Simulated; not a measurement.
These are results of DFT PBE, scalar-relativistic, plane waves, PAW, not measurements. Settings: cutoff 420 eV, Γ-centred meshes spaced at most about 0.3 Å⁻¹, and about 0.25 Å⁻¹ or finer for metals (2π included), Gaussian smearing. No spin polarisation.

Each guess is relaxed in cell and atoms at zero pressure, on a coarse mesh first where it starts far from rest and then on a converged one. The steps can't lower the symmetry of the start, but it can rise. Energies are static (0 K, no zero-point motion).

Two unrelaxed guesses for Lu2Ta:

A.

```
CELL_PARAMETERS angstrom
4.47753 0.00000 0.00000
-2.23876 3.87765 0.00000
0.00000 0.00000 3.22926
ATOMIC_POSITIONS crystal
Lu 0.33333 0.66667 0.50000
Lu 0.66667 0.33333 0.50000
Ta 0.00000 0.00000 0.00000
```

B.

```
CELL_PARAMETERS angstrom
5.25249 0.00000 0.00000
0.00000 5.25249 0.00000
0.00000 0.00000 5.25249
ATOMIC_POSITIONS crystal
Lu 0.75000 0.75000 0.75000
Lu 0.25000 0.25000 0.75000
Lu 0.25000 0.75000 0.25000
Lu 0.75000 0.25000 0.25000
Ta 0.00000 0.00000 0.00000
Ta 0.50000 0.50000 0.50000
```

Task: Which guess leads to the lower structure, and by how much?

Result: A ends lower, by 1.50 eV/atom. A: P6/mmm at 18.7 Å³/atom → P6/mmm at 23.4 Å³/atom; B: Pn-3m at 24.2 Å³/atom → Pn-3m (cuprite type) at 35.2 Å³/atom. Counting all near atoms (those within 1.25 times the shortest distance at each site), the end of A has Lu 11, Ta 14 and the end of B has Lu 2, Ta 4. End of A. Conventional cell: a = 5.137 Å, c = 3.073 Å. Around Lu lie 5 Lu at 2.97–3.07 Å and 6 Ta at 3.34 Å; around Ta lie 2 Ta at 3.07 Å and 12 Lu at 3.34 Å. End of B. Conventional cell: a = 5.958 Å. Lu has 2 Ta at 2.58 Å; around Ta lie 4 Lu at 2.58 Å.

Ends held by symmetry can be saddle points. Even the lowest of the cells shown lies +0.37 eV/atom against the elements. Spin–orbit coupling, which can matter for Ta, is left out. Some structure types and database cells were kept out of the candidates from the start, so a known form may be missing.
